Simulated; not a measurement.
Input and steps of a relaxation of cell and atoms on B₄Sb₃N, ordered on the zincblende lattice (Amm2) with 8 atoms a cell (a PAW code, PBE). It starts from a guessed cell.

```yaml
crystal:
  lattice:
    - [3.3261212969, 0.0, 0.0]
    - [0.0, 3.3261212969, 4.7038458482]
    - [0.0, -3.3261212969, 4.7038458482]
  atoms:
    - { symbol: "N", position: [0.0, 0.0, 0.0] }
    - { symbol: Sb, position: [0.5, 0.0, 0.5] }
    - { symbol: Sb, position: [0.5, 0.5, 0.0] }
    - { symbol: Sb, position: [0.0, 0.5, 0.5] }
    - { symbol: B, position: [0.5, 0.875, 0.875] }
    - { symbol: B, position: [0.0, 0.875, 0.375] }
    - { symbol: B, position: [0.0, 0.375, 0.875] }
    - { symbol: B, position: [0.5, 0.375, 0.375] }
kpoints:
  mp_grid: { grid: [8, 4, 4] }
hamiltonian:
  xc: pbe
scf:
  occupations: { method: fermi_dirac, width: 0.02 }
relax:
  f_tol: 0.005
  cell: {}
output:
  write_density: true
  write_potential: true
  elf: true
  volumetric_format: npy
```

The trajectory has 14 recorded frames, each with positions in Å and forces in eV/Å. The last, and any step after a large change of cell, is solved on a basis re-selected at its cell; pressure is positive in compression.

Step 1: energy 0.0 meV/atom from step 1, largest force component 6.022 eV/Å, pressure +37.82 GPa
```xyz
8
Lattice="3.3261 0.0000 0.0000 0.0000 3.3261 4.7038 0.0000 -3.3261 4.7038" Properties=species:S:1:pos:R:3:forces:R:3 pbc="T T T"
N     0.0000    0.0000    0.0000    0.0000    0.0000   -0.0947
Sb    1.6631   -1.6631    2.3519    0.0000    1.0287    0.0808
Sb    1.6631    1.6631    2.3519    0.0000   -1.0287    0.0808
Sb    0.0000    0.0000    4.7038    0.0000    0.0000   -0.6808
B     1.6631    0.0000    8.2317    0.0000    0.0000    6.0225
B     0.0000    1.6631    5.8798    0.0000    3.8222   -2.7181
B     0.0000   -1.6631    5.8798    0.0000   -3.8222   -2.7181
B     1.6631    0.0000    3.5279    0.0000    0.0000    0.0277
```

Step 2: energy -429.7 meV/atom from step 1, largest force component 1.866 eV/Å, pressure +7.34 GPa
```xyz
8
Lattice="3.4882 0.0000 0.0000 0.0000 3.4581 4.8588 0.0000 -3.4581 4.8588" Properties=species:S:1:pos:R:3:forces:R:3 pbc="T T T"
N     0.0000    0.0000   -0.0221    0.0000    0.0000    1.2005
Sb    1.7441   -1.7257    2.4298    0.0000    0.2095   -0.0674
Sb    1.7441    1.7257    2.4298    0.0000   -0.2095   -0.0674
Sb    0.0000    0.0000    4.8578    0.0000    0.0000   -0.1045
B     1.7441    0.0000    8.6956    0.0000    0.0000    1.4474
B     0.0000    1.8647    5.9845    0.0000    1.8657   -1.2152
B     0.0000   -1.8647    5.9845    0.0000   -1.8657   -1.2152
B     1.7441    0.0000    3.6516    0.0000    0.0000    0.0216
```

Step 3: energy -477.7 meV/atom from step 1, largest force component 1.517 eV/Å, pressure +0.40 GPa
```xyz
8
Lattice="3.5454 0.0000 0.0000 0.0000 3.5074 4.9348 0.0000 -3.5074 4.9348" Properties=species:S:1:pos:R:3:forces:R:3 pbc="T T T"
N     0.0000    0.0000   -0.0093    0.0000    0.0000    1.2487
Sb    1.7727   -1.7047    2.4597    0.0000   -0.4571   -0.0911
Sb    1.7727    1.7047    2.4597    0.0000    0.4571   -0.0911
Sb    0.0000    0.0000    4.9410    0.0000    0.0000    0.2312
B     1.7727    0.0000    8.8603    0.0000    0.0000    0.4686
B     0.0000    1.9422    6.0479    0.0000    1.5169   -0.8601
B     0.0000   -1.9422    6.0479    0.0000   -1.5169   -0.8601
B     1.7727    0.0000    3.7364    0.0000    0.0000   -0.0460
```

Step 4: energy -499.3 meV/atom from step 1, largest force component 1.424 eV/Å, pressure -0.36 GPa
```xyz
8
Lattice="3.5384 0.0000 0.0000 0.0000 3.5025 4.9496 0.0000 -3.5025 4.9496" Properties=species:S:1:pos:R:3:forces:R:3 pbc="T T T"
N     0.0000    0.0000   -0.0023    0.0000    0.0000    1.4242
Sb    1.7692   -1.7066    2.4651    0.0000   -0.2669   -0.0682
Sb    1.7692    1.7066    2.4651    0.0000    0.2669   -0.0682
Sb    0.0000    0.0000    4.9619    0.0000    0.0000    0.2482
B     1.7692    0.0000    8.9116    0.0000    0.0000    0.1862
B     0.0000    1.9844    6.0496    0.0000    1.1981   -0.8430
B     0.0000   -1.9844    6.0496    0.0000   -1.1981   -0.8430
B     1.7692    0.0000    3.7463    0.0000    0.0000   -0.0362
```

Problem. Estimate where the relaxation ends.

Solution.
Step 5: energy -526.8 meV/atom from step 1, largest force component 1.020 eV/Å, pressure -1.05 GPa
```xyz
8
Lattice="3.5450 0.0000 0.0000 0.0000 3.5039 4.9537 0.0000 -3.5039 4.9537" Properties=species:S:1:pos:R:3:forces:R:3 pbc="T T T"
N     0.0000    0.0000    0.0612    0.0000    0.0000    0.9312
Sb    1.7725   -1.7050    2.4587    0.0000   -0.1664    0.0300
Sb    1.7725    1.7050    2.4587    0.0000    0.1664    0.0300
Sb    0.0000    0.0000    4.9731    0.0000    0.0000    0.1762
B     1.7725    0.0000    8.9150    0.0000    0.0000    0.2557
B     0.0000    2.0333    6.0297    0.0000    1.0204   -0.6707
B     0.0000   -2.0333    6.0297    0.0000   -1.0204   -0.6707
B     1.7725    0.0000    3.7500    0.0000    0.0000   -0.0816
```

Step 6: energy -532.1 meV/atom from step 1, largest force component 1.593 eV/Å, pressure +4.34 GPa
```xyz
8
Lattice="3.5793 0.0000 0.0000 0.0000 3.4401 4.8947 0.0000 -3.4401 4.8947" Properties=species:S:1:pos:R:3:forces:R:3 pbc="T T T"
N     0.0000    0.0000    0.1887    0.0000    0.0000   -1.5925
Sb    1.7896   -1.6650    2.4012    0.0000   -0.1997    0.1047
Sb    1.7896    1.6650    2.4012    0.0000    0.1997    0.1047
Sb    0.0000    0.0000    4.9457    0.0000    0.0000    0.0392
B     1.7896    0.0000    8.8486    0.0000    0.0000   -0.4084
B     0.0000    2.1821    5.8720    0.0000   -1.4302    0.9055
B     0.0000   -2.1821    5.8720    0.0000    1.4302    0.9055
B     1.7896    0.0000    3.7333    0.0000    0.0000   -0.0586
```

Step 7: energy -556.3 meV/atom from step 1, largest force component 0.053 eV/Å, pressure -0.13 GPa
```xyz
8
Lattice="3.5746 0.0000 0.0000 0.0000 3.4906 4.9168 0.0000 -3.4906 4.9168" Properties=species:S:1:pos:R:3:forces:R:3 pbc="T T T"
N     0.0000    0.0000    0.1297    0.0000    0.0000   -0.0182
Sb    1.7873   -1.6906    2.4284    0.0000    0.0092    0.0110
Sb    1.7873    1.6906    2.4284    0.0000   -0.0092    0.0110
Sb    0.0000    0.0000    4.9721    0.0000    0.0000   -0.0533
B     1.7873    0.0000    8.8534    0.0000    0.0000    0.0294
B     0.0000    2.1507    5.9315    0.0000    0.0459    0.0091
B     0.0000   -2.1507    5.9315    0.0000   -0.0459    0.0091
B     1.7873    0.0000    3.7428    0.0000    0.0000    0.0018
```

Step 8: energy -556.4 meV/atom from step 1, largest force component 0.020 eV/Å, pressure -0.02 GPa
```xyz
8
Lattice="3.5738 0.0000 0.0000 0.0000 3.4834 4.9255 0.0000 -3.4834 4.9255" Properties=species:S:1:pos:R:3:forces:R:3 pbc="T T T"
N     0.0000    0.0000    0.1307    0.0000    0.0000    0.0041
Sb    1.7869   -1.6888    2.4326    0.0000    0.0009    0.0052
Sb    1.7869    1.6888    2.4326    0.0000   -0.0009    0.0052
Sb    0.0000    0.0000    4.9746    0.0000    0.0000    0.0083
B     1.7869    0.0000    8.8728    0.0000    0.0000    0.0147
B     0.0000    2.1470    5.9441    0.0000    0.0020   -0.0201
B     0.0000   -2.1470    5.9441    0.0000   -0.0020   -0.0201
B     1.7869    0.0000    3.7472    0.0000    0.0000    0.0028
```

Step 9: energy -556.4 meV/atom from step 1, largest force component 0.008 eV/Å, pressure +0.03 GPa
```xyz
8
Lattice="3.5704 0.0000 0.0000 0.0000 3.4854 4.9239 0.0000 -3.4854 4.9239" Properties=species:S:1:pos:R:3:forces:R:3 pbc="T T T"
N     0.0000    0.0000    0.1293    0.0000    0.0000   -0.0065
Sb    1.7852   -1.6892    2.4324    0.0000    0.0017   -0.0016
Sb    1.7852    1.6892    2.4324    0.0000   -0.0017   -0.0016
Sb    0.0000    0.0000    4.9750    0.0000    0.0000    0.0043
B     1.7852    0.0000    8.8706    0.0000    0.0000    0.0082
B     0.0000    2.1491    5.9404    0.0000   -0.0019    0.0014
B     0.0000   -2.1491    5.9404    0.0000    0.0019    0.0014
B     1.7852    0.0000    3.7466    0.0000    0.0000   -0.0057
```

Step 10: energy -556.4 meV/atom from step 1, largest force component 0.001 eV/Å, pressure 0.00 GPa
```xyz
8
Lattice="3.5732 0.0000 0.0000 0.0000 3.4850 4.9220 0.0000 -3.4850 4.9220" Properties=species:S:1:pos:R:3:forces:R:3 pbc="T T T"
N     0.0000    0.0000    0.1291    0.0000    0.0000    0.0010
Sb    1.7866   -1.6892    2.4312    0.0000   -0.0003   -0.0008
Sb    1.7866    1.6892    2.4312    0.0000    0.0003   -0.0008
Sb    0.0000    0.0000    4.9727    0.0000    0.0000   -0.0006
B     1.7866    0.0000    8.8683    0.0000    0.0000   -0.0001
B     0.0000    2.1487    5.9382    0.0000    0.0007    0.0010
B     0.0000   -2.1487    5.9382    0.0000   -0.0007    0.0010
B     1.7866    0.0000    3.7452    0.0000    0.0000   -0.0008
```

Step 11: energy -561.4 meV/atom from step 1, largest force component 0.008 eV/Å, pressure +0.35 GPa
```xyz
8
Lattice="3.5732 0.0000 0.0000 0.0000 3.4850 4.9220 0.0000 -3.4850 4.9220" Properties=species:S:1:pos:R:3:forces:R:3 pbc="T T T"
N     0.0000    0.0000    0.1291    0.0000    0.0000   -0.0004
Sb    1.7866   -1.6892    2.4312    0.0000    0.0004    0.0002
Sb    1.7866    1.6892    2.4312    0.0000   -0.0004    0.0002
Sb    0.0000    0.0000    4.9727    0.0000    0.0000   -0.0015
B     1.7866    0.0000    8.8683    0.0000    0.0000   -0.0078
B     0.0000    2.1487    5.9382    0.0000   -0.0041    0.0050
B     0.0000   -2.1487    5.9382    0.0000    0.0041    0.0050
B     1.7866    0.0000    3.7452    0.0000    0.0000   -0.0008
```

Step 12: energy -561.4 meV/atom from step 1, largest force component 0.015 eV/Å, pressure 0.00 GPa
```xyz
8
Lattice="3.5802 0.0000 0.0000 0.0000 3.4881 4.9271 0.0000 -3.4881 4.9271" Properties=species:S:1:pos:R:3:forces:R:3 pbc="T T T"
N     0.0000    0.0000    0.1327    0.0000    0.0000    0.0019
Sb    1.7901   -1.6896    2.4335    0.0000   -0.0145   -0.0041
Sb    1.7901    1.6896    2.4335    0.0000    0.0145   -0.0041
Sb    0.0000    0.0000    4.9758    0.0000    0.0000    0.0111
B     1.7901    0.0000    8.8747    0.0000    0.0000   -0.0033
B     0.0000    2.1508    5.9455    0.0000    0.0003   -0.0049
B     0.0000   -2.1508    5.9455    0.0000   -0.0003   -0.0049
B     1.7901    0.0000    3.7490    0.0000    0.0000    0.0082
```

Step 13: energy -561.4 meV/atom from step 1, largest force component 0.002 eV/Å, pressure 0.00 GPa
```xyz
8
Lattice="3.5806 0.0000 0.0000 0.0000 3.4878 4.9270 0.0000 -3.4878 4.9270" Properties=species:S:1:pos:R:3:forces:R:3 pbc="T T T"
N     0.0000    0.0000    0.1327    0.0000    0.0000    0.0017
Sb    1.7903   -1.6900    2.4332    0.0000   -0.0007    0.0018
Sb    1.7903    1.6900    2.4332    0.0000    0.0007    0.0018
Sb    0.0000    0.0000    4.9762    0.0000    0.0000   -0.0016
B     1.7903    0.0000    8.8743    0.0000    0.0000   -0.0015
B     0.0000    2.1506    5.9452    0.0000    0.0012   -0.0022
B     0.0000   -2.1506    5.9452    0.0000   -0.0012   -0.0022
B     1.7903    0.0000    3.7491    0.0000    0.0000    0.0023
```

Step 14: energy -561.5 meV/atom from step 1, largest force component 0.002 eV/Å, pressure 0.00 GPa
```xyz
8
Lattice="3.5806 0.0000 0.0000 0.0000 3.4878 4.9270 0.0000 -3.4878 4.9270" Properties=species:S:1:pos:R:3:forces:R:3 pbc="T T T"
N     0.0000    0.0000    0.1327    0.0000    0.0000    0.0017
Sb    1.7903   -1.6900    2.4332    0.0000   -0.0007    0.0018
Sb    1.7903    1.6900    2.4332    0.0000    0.0007    0.0018
Sb    0.0000    0.0000    4.9762    0.0000    0.0000   -0.0016
B     1.7903    0.0000    8.8743    0.0000    0.0000   -0.0016
B     0.0000    2.1506    5.9452    0.0000    0.0011   -0.0022
B     0.0000   -2.1506    5.9452    0.0000   -0.0011   -0.0022
B     1.7903    0.0000    3.7491    0.0000    0.0000    0.0023
```

The walk took 12 steps and changed the volume by +18.2 %. The last SCF, on a fresh basis, lies 561 meV an atom below the first. At the end: the symmetry is Amm2 (No. 38, orthorhombic); conventional cell a = 3.581 Å, b = 6.976 Å, c = 9.854 Å, 15.38 Å³ an atom. Around N lie 4 B at 1.60–2.11 Å; around Sb lie 4 B at 2.14–2.35 Å; around Sb lie 4 B at 2.17–2.36 Å; around B lie 2 N at 2.11 Å and 2 Sb at 2.35 Å; around B lie 1 N at 1.60 Å and 3 Sb at 2.31–2.36 Å; around B lie 4 Sb at 2.14–2.17 Å.

Command: `dft run input.yaml --threads 4 --pin off --max-ram 6451MiB --backend cpu --events-out ev --progress --plain --runs-dir out`. Wall time 87 s on 4 threads of AMD EPYC 7R43 64-Core Processor (Zen 3), on a shared host; peak host memory 0.54 GiB.

Values at 0 K without nuclear motion; spin polarisation is off, and the phase may be a hypothetical one.

Where bands overlap the cell is a metal at that level, and these k meshes limit energies, forces and stress.
